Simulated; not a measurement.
## rocksalt-structured PaC

Computed with an electronic-structure code (plane waves, PAW, 420 eV cutoff): PBE, scalar-relativistic, collinear spin, Γ-centred 12×12×12 mesh, 0.05 eV Gaussian smearing; PAW files: the program's generated set soft_2.

```
CELL_PARAMETERS angstrom
0.00000 2.53869 2.53869
2.53869 0.00000 2.53869
2.53869 2.53869 0.00000
ATOMIC_POSITIONS crystal
Pa 0.50000 0.50000 0.50000
C 0.00000 0.00000 0.00000
```

The cell came from substitution into a structure type; whether the compound takes it is for experiment to say.

Magnetic state: non-magnetic, site spin moments none.

The cell has space group Fm-3m (read at 0.01 Å). In it the stress is 0.00, 0.00, 0.00, 0.00, 0.00, 0.00 GPa and the largest force component 0.000 eV/Å. Each change below starts from this cell, without further relaxation. Stress is in GPa, positive in compression, in the order xx, yy, zz, yz, xz, xy; energies are counted from the cell above and are free energies with the smearing's entropy, which match forces and stress in a metal.

Problem. One atom was moved along a Cartesian axis, and these forces appeared. Which atom, and about how far?
```
atom  Fx (eV/Å)      Fy     Fz
 Pa1      0.000  -0.686  0.000
  C2      0.000   0.686  0.000
```

Solution. Atom 1 (Pa) is moved by 0.12 Å along y; the energy changes by 40.2 meV per cell. Moving the other atom the opposite way is the same thing.

Problem. What happens when atom 1 (Pa) is moved by 0.08 Å along y?

Solution. The energy changes by 17.6 meV per cell, and the force on it along the shift is -0.445 eV/Å (−F/u = 5.57 eV/Å²). Stress: 0.09, 0.77, 0.09, 0.00, 0.00, 0.00.
| atom | Fx (eV/Å) | Fy | Fz |
| --- | --- | --- | --- |
| Pa1 | 0.000 | -0.445 | 0.000 |
| C2 | 0.000 | 0.445 | 0.000 |
In a harmonic crystal the energy would rise by −½F·u = ½ × 5.57 × 0.08² eV = 17.8 meV, which matches.

Problem. What stress follows from an engineering strain of -1 % in xz, atoms carried along?

Solution. 0.00, 0.00, 0.00, 0.00, 0.73, 0.00 GPa; the energy changes by 0.7 meV per cell.
The change of the stress over the strain gives a clamped-atom stiffness of about 73 GPa for this component.

Problem. What stress follows from an engineering strain of 3 % in xx, atoms carried along?

Solution. -8.13, -2.88, -2.88, 0.00, 0.00, 0.00 GPa; the energy changes by 25.2 meV per cell.
The change of the stress over the strain gives a clamped-atom stiffness of about 271 GPa for this component, a secant value that lies under the elastic constant in tension and over it in compression, by several per cent for each per cent of strain.
In a harmonic crystal the energy would rise by V(½Cε² − σ₀ε), with σ₀ the stress of the unstrained cell, = 24.9 meV, which matches.

Problem. All atoms and the cell are disturbed at random:
```xyz
2
Lattice="-0.0247 2.5556 2.5786 2.5636 -0.0118 2.5657 2.5659 2.5451 -0.0141" Properties=species:S:1:pos:R:3 pbc="T T T"
Pa    2.4898    2.5273    2.4754
C     0.0626    0.0171    0.0897
```
Give the energy change, the stress and the forces.

Solution. 138.0 meV per cell; stress -4.44, -4.22, -3.04, -0.08, 0.40, 0.56 GPa.
| atom | Fx (eV/Å) | Fy | Fz |
| --- | --- | --- | --- |
| Pa1 | 0.580 | 0.163 | 0.838 |
| C2 | -0.580 | -0.163 | -0.838 |

Problem. All atoms and the cell are disturbed at random:
```xyz
2
Lattice="-0.0246 2.5690 2.5824 2.5668 -0.0083 2.5662 2.5360 2.5220 0.0224" Properties=species:S:1:pos:R:3 pbc="T T T"
Pa    2.5557    2.5052    2.5282
C    -0.0166    0.0362    0.0573
```
Give the energy change, the stress and the forces.

Solution. 62.2 meV per cell; stress -3.59, -2.34, -2.30, -1.17, -0.10, 1.58 GPa.
```tsv
atom	Fx (eV/Å)	Fy	Fz
Pa1	-0.154	0.363	0.573
C2	0.154	-0.363	-0.573
```

Spin–orbit coupling, which matters for such heavy elements, is left out.

Run times: 7 timed runs behind this (inputs of 2 atoms) took 7 to 65 s of wall time each (median 11 s), on 2 threads of Intel Xeon Platinum 8488C (Sapphire Rapids). Launch command: `dft run input.yaml --threads 2 --pin off --max-ram 3072MiB --backend cpu --events-out ev --progress --plain --runs-dir out`. The hosts were shared, so the times are rough. The program was a development build.
